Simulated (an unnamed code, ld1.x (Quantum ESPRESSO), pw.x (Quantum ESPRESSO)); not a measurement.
barium (Ba) (bcc): variants of one PAW potential in the solid

ld1.x (Quantum ESPRESSO) 7.5 input, shortened:

```
&input
   title='Ba', zed=56., rel=1, dft='PW', iswitch=3,
   config='[Xe] 5d0 6s1.5 6p0.5'
 /
 &inputp
   pseudotype=3, lpaw=.true., tm=.true., lloc=-1, rcloc=4.35,
   nlcc=.false.,
   which_augfun='BESSEL', rmatch_augfun=1.95
 /
6
5S  1  0   2.00   0.00  2.35  3.10  0.0
6S  2  0   1.50   0.00  2.35  3.10  0.0
5P  2  1   6.00   0.00  2.90  3.25  0.0
6P  3  1   0.50   0.00  2.90  3.25  0.0
5D  3  2   0.00   0.00  3.45  4.45  0.0
5D  3  2   0.00   0.25  3.45  4.45  0.0
 &test
   configts(1)='5s2 5p6 5d0 6s1.5 6p0.5'
 /
```

Crystal test: bcc Ba in pw.x 7.5, no spin, 10³ k-points, Fermi–Dirac smearing 0.01 Ry, cutoffs set for each file from its atomic test. The reference is all-electron LAPW (unnamed code) with the same functional, mesh and smearing; V0 and B0 come from Birch–Murnaghan fits to the pressures at five volumes. Errors are pseudo minus all-electron; Δ is the rms difference of the E(V) curves that follow from these fits, minima aligned, over ±6 % about the mean V0. Mesh and smearing are coarse, so the numbers serve the comparison and aren't converged zero-temperature values; the lattice is a test structure that the element need not adopt.

All-electron: a0 = 4.763 Å (V0 = 54.03 Å³/atom), B0 = 10.0 GPa.

Base: The largest radius (4.45 bohr) exceeds half the bond length (3.89 bohr), so the spheres overlap, which is one possible source of error among others. This is a poor potential for the solid. Atomic configuration tests: test run stopped at test 2 of 9 (negative rho), 1 before it not solved.

2 further variants are left out: they gave no file fit for a test, a broken result, the same result as the base, or pressures whose basis-set error rivals the error shown.

A dash in a converged row means that the minimum lies outside the volumes sampled.

```tsv
change	cutoffs (Ry)	pw.x	a0 (Å)	a0 error (%)	B0 error (%)	Δ (meV/atom)	mean pressure error (GPa)
base	40/320	converged	–	–	–	–	+0.78
all radii scaled by about 0.94 (s 2.90, p 3.04, d 4.16 bohr, rcut 2.20/2.70/3.22); local potential all-electron potential smoothed inside 4.06 bohr (lloc = -1); augmentation BESSEL, radius 1.82 bohr	40/320	converged	4.833	+1.47	+10.6	5.7	+0.55
all radii scaled by about 1.08 (s 3.36, p 3.52, d 4.82 bohr, rcut 2.54/3.14/3.74); local potential all-electron potential smoothed inside 4.72 bohr (lloc = -1); augmentation BESSEL, radius 2.12 bohr	40/320	converged	–	–	–	–	+1.50
```

Give the row for: all radii scaled by about 1.25 (s 3.86, p 4.06, d 5.54 bohr, rcut 2.92/3.62/4.30); local potential all-electron potential smoothed inside 5.42 bohr (lloc = -1); augmentation BESSEL, radius 2.44 bohr.

pw.x: failed after 1 of 5 volumes: no self-consistency to 1e-9 Ry within 70 iterations.

Time and hardware: 4 of the runs behind this took 2.4 to 3.6 s of wall time each, on one thread (processor not recorded).
